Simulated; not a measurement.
## Sc started on a Sr site and a Hf vacancy, 3.56 Å apart on the ideal sites in cubic perovskite SrHfO3, 39 atoms, charge +1

All numbers come from an electronic-structure code (PAW, plane waves, no spin–orbit coupling) at the single k point (¼, ¼, ¼) without its symmetry partners. The atoms were relaxed with PBEsol in a fixed cell; other functionals are single points on those atoms unless said otherwise. The valence top and gap of the host come from its small cell on a dense mesh, with the band extrema sought between the mesh points, lined up by the mean potential, PBEsol gap 3.72 eV, r²SCAN gap 4.39 eV. The charge correction uses an assumed dielectric constant of 26.

Relaxed structure:

```
Sr Sc Hf O
1.0
     8.21113    0.00000    0.00000
     0.00000    8.21113    0.00000
     0.00000    0.00000    8.21113
Sr Sc Hf O
7 1 7 24
Direct
  0.02017 0.99825 0.00044
  0.00654 0.01209 0.47395
  0.03208 0.46394 0.04206
  0.98099 0.50402 0.52112
  0.49355 0.02338 0.99553
  0.46514 0.01746 0.47431
  0.51868 0.49806 0.01729
  0.37991 0.44581 0.43021
  0.26052 0.25825 0.74825
  0.24515 0.74891 0.24706
  0.25973 0.74919 0.74358
  0.74644 0.24958 0.26123
  0.75609 0.24842 0.75207
  0.74319 0.74525 0.26049
  0.75280 0.75846 0.75749
  0.29733 0.29481 0.98228
  0.24264 0.23234 0.50247
  0.26975 0.69713 0.99644
  0.22816 0.79942 0.49854
  0.71549 0.24730 0.00631
  0.80192 0.24793 0.50580
  0.71211 0.75812 0.00994
  0.79179 0.75822 0.50811
  0.98353 0.19995 0.20920
  0.01079 0.28925 0.78213
  0.99336 0.78803 0.22753
  0.00892 0.71888 0.77445
  0.50824 0.29705 0.29432
  0.51092 0.21179 0.72186
  0.48798 0.66982 0.29389
  0.50600 0.80163 0.73675
  0.28882 0.98192 0.20666
  0.23634 0.00334 0.78236
  0.18978 0.50784 0.30146
  0.29585 0.50404 0.67336
  0.69213 0.99624 0.26797
  0.80694 0.00378 0.76934
  0.79524 0.49855 0.24499
  0.73815 0.50325 0.76505
```

Chemical potentials μ are those of reference phases of the elements at zero temperature by the same functional (the usual solids, diamond for C, grey Sn, and the molecules H2, N2, O2, F2, Cl2, Br2 and S8).

| functional | E(defect) − E(host) − Σ nμ + q·E_VBM (eV) | monopole (eV) | alignment (eV) | formation energy at E_F = VBM (eV) | moment (μB) | wall time, shared host |
| --- | --- | --- | --- | --- | --- | --- |
| PBEsol | 14.14 | 0.10 | -0.93 | 13.31 | 2.0 (absolute 3.8) | 21 s on NVIDIA GB200 (relaxation) |

(1) Estimate the formation energy and moment that r²SCAN gives on these atoms.

(2) How does the monopole term follow by hand for this cubic cell?

r²SCAN one-electron levels near the gap (the ten most localised at most), from the host's valence top, not corrected for the charge's images:

| level (eV) | spin | filling | atoms sharing it | element of the atom with most weight |
| --- | --- | --- | --- | --- |
| -0.26 | down | 0.00 | 5.8 | O |
| -0.12 | down | 0.00 | 6.1 | O |
| 4.55 | up | 0.00 | 3.5 | Sc |
| 4.57 | down | 0.00 | 3.7 | Sc |

The charge may sit partly in a band of the host, at the cell's one k point and not at the band edge; then the formation energy is too high and the charge correction doesn't apply as it stands.

PBEsol tends to spread a hole over several anions where a hybrid would trap it on one, and single points on PBEsol atoms lack that distortion.

All elements are taken at their own reference at once; growth conditions shift these energies, within the limits that competing phases set.

The ideal cubic host may itself distort, and that gain is in these energies.

One k point and a cell of this size can leave errors of several tenths of an eV in such numbers.

Answers

(1) 14.41 eV at E_F = VBM (15.24 eV before the monopole term 0.10 eV and the alignment -0.93 eV), moment 2.0 (absolute 4.2) μB.

(2) q²·α·e²/(4πε₀)/(2εL) with the Madelung constant α = 2.837 and e²/4πε₀ = 14.40 eV·Å: 1 × 2.837 × 14.40 / (2 × 26 × 8.211) = 0.10 eV.
